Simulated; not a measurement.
## Structures of BeRh3: which is lowest?

Plane-wave DFT with scalar-relativistic PAW potentials, cutoff 420 eV, Γ-centred meshes chosen by cell and gap, Gaussian smearing with energies taken to zero width. Every cell was relaxed (cell and atoms) in a run of its own, within the symmetry of its start. Functional: PBE.

Relaxed structures (starts from databases or built by putting these elements on another compound's sites):
A. Pm-3n, 8 atoms in the computed cell, a = 4.743 Å; sites (symmetry × multiplicity) Be m-3. × 2, Rh -4m.2 × 6; start: built
B. Pm-3m, 4 atoms in the computed cell, a = 3.730 Å; sites (symmetry × multiplicity) Be m-3m × 1, Rh 4/mm.m × 3; start: built

Question: Rank them by energy. Could pressure change the order?

Answer:
| structure | group | E − E(lowest) (meV/atom) | V (Å³/atom) | gap on mesh (eV) |
| --- | --- | --- | --- | --- |
| B | Pm-3m | 0.0 | 12.97 | 0.00 |
| A | Pm-3n | 225 | 13.34 | 0.00 |

B is lowest, 225 meV/atom under A. The lowest is also the densest of these, so pressure wouldn't bring one of the others in at first order. Other structures may lie lower than all of these, and vibrations aren't counted.

Timing: of two timed runs behind this (PBE cell relaxation; inputs of 4 to 8 atoms), the shorter took 30 s of wall time and the longer 58 s, on one thread of Arm Neoverse V1. The hosts were shared, so the times are rough. The program was a development build.
